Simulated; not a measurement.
# Ag/AlN/Au: conductance against the thickness of the layer

Wanted: T(E), the conductance and its decay constant for Ag/AlN/Au. The lower electrode is Ag fcc(001), the upper one Au fcc(001); the barrier is AlN rock salt(001) (non-polar). In the first transport cell, after relaxation, the nearest pair of electrode and barrier is Ag–N at 3.05 Å, at a slant, at the lower face and Au–Al at 3.11 Å, at a slant, at the upper one. All share a net of side 2.906 Å, which strains the lower electrode by -1.0 %, the upper one by -1.2 % and the barrier by +1.0 %, against typed lattice constants near PBE's. The first steps treat the bulk electrodes alone.

Main program and level: unnamed code; PBE DFT, plane waves, PAW files, in the first sound run; inputs show where later runs differ.

## (1) The structure

It takes space group I4/mmm (No. 139, tetragonal). The conventional cell has a = 2.906 Å, b = 2.906 Å, c = 4.178 Å, α = 90.00°, β = 90.00°, γ = 90.00°. Ag has 12 Ag at 2.91 to 2.93 Å nearest.

## (2) Layer spacing of the electrode, electrode Ag fcc(001), k-mesh 12×12×8

The electrode is held to the junction's net and relaxed along the normal; its spacing is used for the ideal lead layers.

Contents of input.yaml:

```yaml
crystal:
  lattice:
    - [2.906, 0.0, 0.0]
    - [0.0, 2.906, 0.0]
    - [0.0, 0.0, 4.1782067714]
  atoms:
    - { symbol: Ag, position: [0.0, 0.0, 0.0] }
    - { symbol: Ag, position: [0.5, 0.5, 0.5] }
kpoints:
  mp_grid: { grid: [12, 12, 8] }
scf:
  occupations: { method: fermi_dirac, width: 0.1 }
  max_iter: 150
hamiltonian:
  xc: pbe
relax:
  f_tol: 0.01
  max_steps: 40
  cell: { fix: [a, b, angles] }
```

Run with:

```
> dft run input.yaml --threads 4 --pin off --max-ram 10240MiB --backend cpu --events-out ev --progress --plain --runs-dir out
```

Numbers of over 12 decimals in the logs are rounded to 6 here.

Log:

```text
Engine: dft, aarch64-unknown-linux-gnu
Pseudopotentials: kind: paw
Pseudopotential: Ag, paw, valence charge 19, recommended cutoff 420 eV (normal), Ag.paw
Functional definition: PBE
  parameter kappa = 0.804
  parameter beta = 0.066725
  exchange = pbe_x(kappa = kappa, mu = beta*pi^2/3)
  correlation = pbe_c(beta = beta)
Crystal: 2 atoms, lattice volume = 35.284 Å³
Basis set: ecut = 420 eV, 673 PW (Γ), exchange–correlation on 40×40×60 points (8 copies of the dense FFT grid, shifted against one another)
Bands: 23, of which v1, the nominal top of the filled ones, is band 19 counted from 1 (18 counted from 0)
Symmetry: 32 space group operations
Space group: I4/mmm (ITA 139), of the structure as read, at distance tolerance 3.3e-5 Å
k-points: 140 of 1152
Non-local potential: Ag, projectors of the file, l = 0: 3, l = 1: 2, l = 2: 2, l = 3: 1
PAW form: soft (Blöchl's): semilocal exchange-correlation on the pseudo side does not see the compensation charge
PAW one-centre angular grid: Ag, 590 points (default); XC on 64 Gauss nodes
Initial density: superposition of atomic densities (neutral atoms: chi_scale 0, normalization atom), corrected by the library's trained network
Initial wavefunctions: pseudopotential atomic-orbital guess
Functional: x = pbe(κ = 0.804, μ = 0.219515), c = pbe(β = 0.066725)
SCF iter   1: F=—  HF=-15181.111653 eV  |F-HF|=—  |Δ(HF+E_count)|=         —  Δρ=8.51e-4  dr2=4.34e-5  ethr=1.77e-3  ⟨swp⟩=4.6  Hψ=11751  notcnv=0
preconditioner: auto → Kerker (q_TF=auto, 2.762 Å⁻¹)  [metal: Δε(μ)=0.120 eV  Ē_g=11.026 eV  σ=0.100 eV  W_gap=0.29  n_scr=14 (ndim 8)  ℏωp=29.3 eV  f_vac=0.000  D(μ)=0.54/eV (n_scr^D=2)]
SCF iter   2: F=—  HF=-15181.112391 eV  |F-HF|=—  |Δ(HF+E_count)|=   7.38e-4  Δρ=4.75e-4  dr2=1.36e-5  ethr=1.14e-7  ⟨swp⟩=2.9  Hψ=8080  notcnv=0
SCF iter   3: F=—  HF=-15181.112467 eV  |F-HF|=—  |Δ(HF+E_count)|=   7.68e-5  Δρ=6.45e-5  dr2=6.08e-7  ethr=3.57e-8  ⟨swp⟩=2.0  Hψ=4782  notcnv=0
iter 4 did not close the SCF: its close was put off for the readings that it lacked (scf_convergence_deferred on its scf_iter line)
SCF iter   4: F=-15181.112468 eV  HF=-15181.112468 eV  |F-HF|=4.70e-8  |Δ(HF+E_count)|=   1.09e-6  Δρ=1.79e-5  dr2=6.73e-8  ethr=1.60e-9  ⟨swp⟩=2.1  Hψ=4899  notcnv=0
iter 5 did not close the SCF: its close was put off for the readings that it lacked (scf_convergence_deferred on its scf_iter line)
SCF iter   5: F=-15181.112468 eV  HF=-15181.112468 eV  |F-HF|=3.26e-10  |Δ(HF+E_count)|=   4.99e-8  Δρ=4.17e-6  dr2=5.90e-9  ethr=1.77e-10  ⟨swp⟩=2.3  Hψ=4367  notcnv=0
SCF iter   6: F=-15181.112468 eV  HF=-15181.112468 eV  |F-HF|=1.13e-10  |Δ(HF+E_count)|=  7.99e-10  Δρ=9.79e-7  dr2=2.75e-10  ethr=1.55e-11  ⟨swp⟩=1.2  Hψ=8634  notcnv=0
SCF 1 converged in 6 iterations: F = -15181.112468 eV  dr2 = 2.75e-10
  greatest PAW one-centre occupation: 1.000 electrons in one spin orbital (limit 2), on the Ag atom at site 1 (counted from 0), in its partial waves of l = 0
relax step   1: F+E_penalty+E_count = -15181.11246846 eV  Δ(F+E_penalty+E_count) = +0.000e0 eV  max|allowed force component| = 7.987e-30 eV/Å  Δτ_max = 0.0000 Å  P = +1.086 GPa  Ω = 35.284 Å³  fix = [a, b, alpha, beta, gamma]  reactions: a +1.450, b +1.450 GPa  (6 SCF iters, dr2 threshold 1.00e-7 eV, accepted)
Crystal: 2 atoms, lattice volume = 35.409 Å³
Basis set: ecut = 420 eV, 675 PW (Γ), exchange–correlation on 40×40×60 points (8 copies of the dense FFT grid, shifted against one another)
Initial density: handed on by an earlier stage of this run
Initial wavefunctions: those handed on with the density
iter 1 solved again at ethr=1.66e-7 eV; its pass at ethr=3.10e-3 eV (dr2=6.30e-5 eV) is discarded
SCF iter   1: F=—  HF=-15181.112543 eV  |F-HF|=—  |Δ(HF+E_count)|=         —  Δρ=3.65e-4  dr2=5.05e-5  ethr=1.66e-7  ⟨swp⟩=2.0  Hψ=15057  notcnv=0
preconditioner: auto → Kerker (q_TF=auto, 2.761 Å⁻¹)  [metal: Δε(μ)=0.122 eV  Ē_g=11.001 eV  σ=0.100 eV  W_gap=0.29  n_scr=14 (ndim 8)  ℏωp=29.3 eV  f_vac=0.000  D(μ)=0.55/eV (n_scr^D=2)]
SCF iter   2: F=—  HF=-15181.112542 eV  |F-HF|=—  |Δ(HF+E_count)|=   3.07e-7  Δρ=1.53e-4  dr2=7.47e-6  ethr=1.33e-7  ⟨swp⟩=2.7  Hψ=5235  notcnv=0
SCF iter   3: F=—  HF=-15181.112541 eV  |F-HF|=—  |Δ(HF+E_count)|=   1.65e-6  Δρ=6.38e-5  dr2=1.09e-6  ethr=1.97e-8  ⟨swp⟩=1.3  Hψ=3459  notcnv=0
SCF iter   4: F=-15181.112541 eV  HF=-15181.112541 eV  |F-HF|=3.39e-9  |Δ(HF+E_count)|=   1.50e-8  Δρ=1.29e-5  dr2=3.34e-8  ethr=5.26e-10  ⟨swp⟩=4.0  Hψ=10551  notcnv=0
SCF 2 converged in 4 iterations: F = -15181.112541 eV  dr2 = 3.34e-8
relax step   2: F+E_penalty+E_count = -15181.11254065 eV  Δ(F+E_penalty+E_count) = -7.219e-5 eV  max|allowed force component| = 4.171e-29 eV/Å  Δτ_max = 0.0000 Å  P = +0.756 GPa  Ω = 35.409 Å³  energy of the carried Pulay correction = -5.073e-5 eV  fix = [a, b, alpha, beta, gamma]  reactions: a +1.154, b +1.154 GPa  (4 SCF iters, dr2 threshold 2.00e-7 eV, accepted)
Initial wavefunctions: pseudopotential atomic-orbital guess (no wavefunctions were taken with the density)
iter 1 solved again at ethr=2.18e-10 eV; its pass at ethr=3.10e-3 eV (dr2=8.30e-8 eV) is discarded
SCF iter   1: F=—  HF=-15181.112578 eV  |F-HF|=—  |Δ(HF+E_count)|=         —  Δρ=1.96e-5  dr2=5.14e-8  ethr=2.18e-10  ⟨swp⟩=4.1  Hψ=23285  notcnv=0
preconditioner: auto → Kerker (q_TF=auto, 2.761 Å⁻¹)  [metal: Δε(μ)=0.120 eV  Ē_g=10.999 eV  σ=0.100 eV  W_gap=0.29  n_scr=14 (ndim 8)  ℏωp=29.3 eV  f_vac=0.000  D(μ)=0.55/eV (n_scr^D=2)]
SCF iter   2: F=—  HF=-15181.112590 eV  |F-HF|=—  |Δ(HF+E_count)|=   1.22e-5  Δρ=9.00e-6  dr2=1.26e-8  ethr=1.35e-10  ⟨swp⟩=2.5  Hψ=5705  notcnv=0
SCF iter   3: F=—  HF=-15181.112590 eV  |F-HF|=—  |Δ(HF+E_count)|=   2.85e-8  Δρ=3.65e-6  dr2=3.61e-9  ethr=3.32e-11  ⟨swp⟩=1.3  Hψ=3917  notcnv=0
SCF iter   4: F=—  HF=-15181.112590 eV  |F-HF|=—  |Δ(HF+E_count)|=   2.93e-9  Δρ=7.64e-7  dr2=9.94e-11  ethr=9.49e-12  ⟨swp⟩=2.1  Hψ=4583  notcnv=0
SCF iter   5: F=-15181.112590 eV  HF=-15181.112590 eV  |F-HF|=5.46e-12  |Δ(HF+E_count)|=  2.29e-10  Δρ=1.43e-7  dr2=4.86e-12  ethr=1.00e-12  ⟨swp⟩=5.0  Hψ=13152  notcnv=0
SCF 3 converged in 5 iterations: F = -15181.112590 eV  dr2 = 4.86e-12
relax step   3: F+E_penalty+E_count = -15181.11259023 eV  Δ(F+E_penalty+E_count) = -4.958e-5 eV  max|allowed force component| = 3.767e-29 eV/Å  Δτ_max = 0.0000 Å  P = +0.755 GPa  Ω = 35.409 Å³  fix = [a, b, alpha, beta, gamma]  reactions: a +1.154, b +1.154 GPa  stress off target by 4.10e-2 GPa on what of the cell is left free  SCF on the basis re-selected at this cell (its energy is not comparable with the rows above)  (5 SCF iters)
basis re-selected at this cell: Δ(F+E_penalty+E_count) = -4.958e-5 eV, ΔP = -0.001 GPa vs the last step (what re-selecting the basis moved, of the pressure what is left beyond the Pulay correction that the steps carried, after the strain that the cell walked since its last selection, with what the two solves' SCF thresholds leave and, on support functions, any second-order correction that the steps lacked; it is no m [...]
SCF converged after 5 iterations
Free energy (F): -15181.112590 eV
Harris-Foulkes:  -15181.112590 eV  (|F-HF|=5.46e-12)
Internal energy: -15181.094382 eV  (E = F + TS)
E sigma→0 (E₀):  -15181.103486 eV
Entropy (-TS):   -0.018208 eV (-9.104 meV/atom)
Fermi energy:    16.559946 eV
--- Per-component energies (eV) ---
  E_band       = -495.890564
  E_kinetic    = 1054.146990
  E_local      = -4504.667186  (includes V_loc(G=0)·N_el)
  E_nonlocal   = 160.026713
  E_hartree    = 2043.565333
  E_xc         = -369.567021
  E_vxc        = -469.563192  (∫ρ·V_xc dr)
  E_paw        = -7803.987222  (= ΣΔE_a)
  E_vpaw       = -822.965197  (= ΣTr[D̂ρ^β])
  E_aug_tail   = 0.000655  (compensation charges beyond the density's cutoff)
  E_ewald      = -5760.612645
  E_smearing   = -0.018208  (= −TS)
  E_closure    = -0.000000  (closes the sum)
  Σ components = -15181.112590   (vs F -15181.112590, Δ=0.00e0)
--- Forces (eV/Å), atoms counted from 1 ---
  atom   1  Ag    -0.00000000    -0.00000000     0.00000000
  atom   2  Ag    -0.00000000    -0.00000000    -0.00000000
  max |Σ_I F_I| component: 2.28e-28 eV/Å
--- Stress (GPa, compression-positive) ---
        1.153574      -0.000000       0.000000
       -0.000000       1.153574       0.000000
        0.000000       0.000000      -0.040998
  P = ⅓ Tr σ = 0.7554 GPa (7.554 kbar)
--- Relaxed structure (2 steps of the walk, 2 accepted, 1 SCFs on fresh bases) ---
  F+E_penalty+E_count = -15181.11259023 eV   max|allowed force component| = 3.767e-29 eV/Å   (the final SCF, on the basis selected at the relaxed cell)
  cell:  # Å, volume = 35.4088 Å³
    - [2.906, 0, 0.0]
    - [0, 2.906, 0.0]
    - [0.0, 0.0, 4.192949]
  atoms:
    - { symbol: Ag, position: [0.0, 0.0, 0.0] }
    - { symbol: Ag, position: [0.500000, 0.500000, 0.5] }
```

Wall time 3.7 s (4 threads of Arm Neoverse V1, shared host); peak memory 0.38 GiB.

The steps of the relaxation:

```
step  energy less that of the first step (eV)  largest force component (eV/Å)  pressure (GPa)  volume (Å³)
   1                                   0.0000                          0.0000            1.09        35.28
   2                                  -0.0001                          0.0000            0.76        35.41
  3*                                  -0.0001                          0.0000            0.76        35.41
```

Relaxation steps marked * repeat the geometry before them on a plane-wave basis chosen anew for their cell, so energy and pressure can jump there.

The run keeps the 32 symmetry operations that it works with, so distortions that break them were not tested.

```
conventional cell, symmetrised  before  after  change
                         a (Å)   2.906  2.906  +0.0 %
                         b (Å)   2.906  2.906  +0.0 %
                         c (Å)   4.178  4.193  +0.4 %
              volume (Å³/atom)   17.64  17.70  +0.4 %
```

Final coordinates:

```
Ag
1.0
     2.90600    0.00000    0.00000
     0.00000    2.90600    0.00000
     0.00000    0.00000    4.19295
Ag
2
Direct
  0.00000 0.00000 0.00000
  0.50000 0.50000 0.50000
```

Numbers from this step:

* free energy: -15181.1126 eV
* Fermi energy: 16.56 eV
* pressure: 0.7554 GPa

The cell grew by 0.4 % in volume.

## (3) Layer spacing of the electrode, electrode Au fcc(001), k-mesh 12×12×7

System of this step: Au. Symmetry: I4/mmm, No. 139, tetragonal system. Conventional cell: a = 2.906 Å, b = 2.906 Å, c = 4.195 Å, α = 90.00°, β = 90.00°, γ = 90.00°. Nearest to Au lie 12 Au at 2.91 to 2.94 Å.

The electrode is held to the junction's net and relaxed along the normal; its spacing is used for the ideal lead layers.

input.yaml, the sections that differ from step 2:

```yaml
crystal:
  lattice:
    - [2.906, 0.0, 0.0]
    - [0.0, 2.906, 0.0]
    - [0.0, 0.0, 4.1952067714]
  atoms:
    - { symbol: Au, position: [0.0, 0.0, 0.0] }
    - { symbol: Au, position: [0.5, 0.5, 0.5] }
kpoints:
  mp_grid: { grid: [12, 12, 7] }
# scf, hamiltonian, relax: as in step 2
```

Log:

```text
[...]
Crystal: 2 atoms, lattice volume = 35.428 Å³
Basis set: ecut = 420 eV, 675 PW (Γ), exchange–correlation on 40×40×60 points (8 copies of the dense FFT grid, shifted against one another)
Bands: 23, of which v1, the nominal top of the filled ones, is band 19 counted from 1 (18 counted from 0)
Symmetry: 32 space group operations
[...]
k-points: 112 of 1008
[...]
SCF iter   1: F=—  HF=-26298.654306 eV  |F-HF|=—  |Δ(HF+E_count)|=         —  Δρ=1.46e-3  dr2=1.12e-4  ethr=1.77e-3  ⟨swp⟩=4.7  Hψ=9538  notcnv=0
[...]
SCF iter   6: F=-26298.655752 eV  HF=-26298.655752 eV  |F-HF|=6.18e-11  |Δ(HF+E_count)|=   2.83e-9  Δρ=6.10e-7  dr2=8.75e-11  ethr=1.17e-11  ⟨swp⟩=2.0  Hψ=7510  notcnv=0
SCF 1 converged in 6 iterations: F = -26298.655752 eV  dr2 = 8.75e-11
[...]
relax step   1: F+E_penalty+E_count = -26298.65575154 eV  Δ(F+E_penalty+E_count) = +0.000e0 eV  max|allowed force component| = 1.363e-29 eV/Å  Δτ_max = 0.0000 Å  P = +2.125 GPa  Ω = 35.428 Å³  fix = [a, b, alpha, beta, gamma]  reactions: a +2.407, b +2.407 GPa  (6 SCF iters, dr2 threshold 1.00e-7 eV, accepted)
Crystal: 2 atoms, lattice volume = 35.978 Å³
Basis set: ecut = 420 eV, 683 PW (Γ), exchange–correlation on 40×40×60 points (8 copies of the dense FFT grid, shifted against one another)
[...]
SCF iter   4: F=-26298.656639 eV  HF=-26298.656639 eV  |F-HF|=7.39e-8  |Δ(HF+E_count)|=   8.80e-7  Δρ=2.82e-5  dr2=1.52e-7  ethr=5.26e-10  ⟨swp⟩=2.9  Hψ=10723  notcnv=0
SCF 2 converged in 4 iterations: F = -26298.656639 eV  dr2 = 1.52e-7
relax step   2: F+E_penalty+E_count = -26298.65663902 eV  Δ(F+E_penalty+E_count) = -8.875e-4 eV  max|allowed force component| = 1.249e-28 eV/Å  Δτ_max = 0.0000 Å  P = -0.103 GPa  Ω = 35.978 Å³  energy of the carried Pulay correction = -1.861e-4 eV  fix = [a, b, alpha, beta, gamma]  reactions: a +0.284, b +0.284 GPa  (4 SCF iters, dr2 threshold 2.00e-7 eV, accepted)
Crystal: 2 atoms, lattice volume = 35.780 Å³
[...]
SCF iter   4: F=-26298.657278 eV  HF=-26298.657278 eV  |F-HF|=8.19e-9  |Δ(HF+E_count)|=   1.02e-7  Δρ=9.99e-6  dr2=1.70e-8  ethr=5.26e-10  ⟨swp⟩=4.0  Hψ=8462  notcnv=0
SCF 3 converged in 4 iterations: F = -26298.657278 eV  dr2 = 1.70e-8
relax step   3: F+E_penalty+E_count = -26298.65727759 eV  Δ(F+E_penalty+E_count) = -6.386e-4 eV  max|allowed force component| = 2.164e-29 eV/Å  Δτ_max = 0.0000 Å  P = +0.669 GPa  Ω = 35.780 Å³  energy of the carried Pulay correction = -1.195e-4 eV  fix = [a, b, alpha, beta, gamma]  reactions: a +1.024, b +1.024 GPa  (4 SCF iters, dr2 threshold 2.00e-7 eV, accepted)
[...]
SCF iter   5: F=-26298.657394 eV  HF=-26298.657394 eV  |F-HF|=1.46e-11  |Δ(HF+E_count)|=  4.73e-11  Δρ=1.07e-7  dr2=3.31e-12  ethr=1.00e-12  ⟨swp⟩=5.0  Hψ=10662  notcnv=0
SCF 4 converged in 5 iterations: F = -26298.657394 eV  dr2 = 3.31e-12
relax step   4: F+E_penalty+E_count = -26298.65739431 eV  Δ(F+E_penalty+E_count) = -1.167e-4 eV  max|allowed force component| = 1.095e-29 eV/Å  Δτ_max = 0.0000 Å  P = +0.667 GPa  Ω = 35.780 Å³  fix = [a, b, alpha, beta, gamma]  reactions: a +1.022, b +1.022 GPa  stress off target by 4.43e-2 GPa on what of the cell is left free  SCF on the basis re-selected at this cell (its energy is not comparable with the rows above)  (5 SCF iters)
[...]
SCF converged after 5 iterations
Free energy (F): -26298.657394 eV
[...]
Internal energy: -26298.635946 eV  (E = F + TS)
E sigma→0 (E₀):  -26298.646670 eV
Entropy (-TS):   -0.021448 eV (-10.724 meV/atom)
Fermi energy:    19.332905 eV
[...]
--- Stress (GPa, compression-positive) ---
        1.022140       0.000000       0.000000
        0.000000       1.022140       0.000000
        0.000000       0.000000      -0.044270
  P = ⅓ Tr σ = 0.6667 GPa (6.667 kbar)
--- Relaxed structure (3 steps of the walk, 3 accepted, 1 SCFs on fresh bases) ---
[...]
cell:  # Å, volume = 35.7803 Å³
    - [2.906, 0.0, 0.0]
    - [0.0, 2.906, 0.0]
    - [0.0, 0.0, 4.236942]
  atoms:
    - { symbol: Au, position: [0.0, 0.0, 0.0] }
    - { symbol: Au, position: [0.5, 0.5, 0.500000] }
```

Run time: 3.4 s. Hardware: 4 threads; peak memory 0.37 GiB; 12 s of CPU time.

The steps of the relaxation:

```
step  energy less that of the first step (eV)  largest force component (eV/Å)  pressure (GPa)  volume (Å³)
   1                                   0.0000                          0.0000            2.13        35.43
   2                                  -0.0009                          0.0000           -0.10        35.98
   3                                  -0.0015                          0.0000            0.67        35.78
  4*                                  -0.0016                          0.0000            0.67        35.78
```

Relaxation steps marked * repeat the geometry before them on a plane-wave basis chosen anew for their cell, so energy and pressure can jump there.

The run keeps the 32 symmetry operations that it works with, so distortions that break them were not tested.

```
conventional cell, symmetrised  before  after  change
                         a (Å)   2.906  2.906  +0.0 %
                         b (Å)   2.906  2.906  +0.0 %
                         c (Å)   4.195  4.237  +1.0 %
              volume (Å³/atom)   17.71  17.89  +1.0 %
```

The relaxed structure:

```cif
data_structure
_symmetry_space_group_name_H-M 'P 1'
_symmetry_Int_Tables_number 1
_cell_length_a 2.9060
_cell_length_b 2.9060
_cell_length_c 4.2369
_cell_angle_alpha 90.000
_cell_angle_beta 90.000
_cell_angle_gamma 90.000
_cell_volume 35.78
loop_
_atom_site_label
_atom_site_type_symbol
_atom_site_fract_x
_atom_site_fract_y
_atom_site_fract_z
_atom_site_occupancy
Au1 Au 0.00000 0.00000 0.00000 1
Au2 Au 0.50000 0.50000 0.50000 1
```

This step gave:

```yaml
free_energy: -26298.6574 eV
fermi_energy: 19.33 eV
pressure: 0.6667 GPa
```

The cell grew by 1.0 % in volume.

(Continued in part 2 of 6.)

[Logs are printed without paths, hosts, clocks, repeated set-up lines and the standing remarks that a program may print on its own settings, such as how far it seeks lower states.]

[Hosts, paths, dates, database ids (printed as entryN), source tags and the programs' standing remarks are cut or masked in the printed files.]
